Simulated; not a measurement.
**Relaxing rhodium (A15)**

Method: DFT, revPBE, plane waves (420 eV) with PAW, scalar-relativistic. (PAW data from PBE, frozen cores regenerated.)

k-point mesh 6×6×6, Fermi-Dirac smearing 0.1 eV, no spin polarisation. Cell and atoms relax.

Starting structure:

```yaml
crystal:
  lattice:
    - [4.7916057449, 0.0, 0.0]
    - [0.0, 4.7916057449, 0.0]
    - [0.0, 0.0, 4.7916057449]
  atoms:
    - { symbol: Rh, position: [0.0, 0.0, 0.0] }
    - { symbol: Rh, position: [0.5, 0.5, 0.5] }
    - { symbol: Rh, position: [0.25, 0.0, 0.5] }
    - { symbol: Rh, position: [0.75, 0.0, 0.5] }
    - { symbol: Rh, position: [0.5, 0.25, 0.0] }
    - { symbol: Rh, position: [0.5, 0.75, 0.0] }
    - { symbol: Rh, position: [0.0, 0.5, 0.25] }
    - { symbol: Rh, position: [0.0, 0.5, 0.75] }
hamiltonian:
  xc: revpbe
  pseudopotentials:
    kind: paw
    paw:
      Rh: "pseudopotentials/Rh.paw"
basis:
  ecutwfc: 420
  fft_grid_basis: typed
kpoints:
  mp_grid: { grid: [6, 6, 6], shift: [0, 0, 0] }
magnetization:
  spin_polarized: false
scf:
  occupations: { method: fermi_dirac, width: 0.1 }
relax:
  max_steps: 60
  f_tol: 0.01
  cell: {}
output:
  write_density: true
  write_potential: true
  elf: true
  volumetric_format: npy
```

Question: What cell does the relaxation end in?

Answer: Pm-3n with a = 4.908 Å; 14.78 Å³ per atom against 13.75 at the start (7.5 %).

Question: How much energy does the relaxation gain?

Answer: 57.0 meV per atom.

Run time: the revPBE relaxation behind this (8 atoms in its input) took 20 s of wall time on 4 threads of Intel Xeon Platinum 8175M (Skylake/Cascade Lake), with a peak memory of 0.7 GiB. The command was `dft run input.yaml --threads 4 --pin off --max-ram 8192MiB --backend cpu --events-out ev --progress --plain --runs-dir out`. The host was shared with other jobs. The program was a development build.
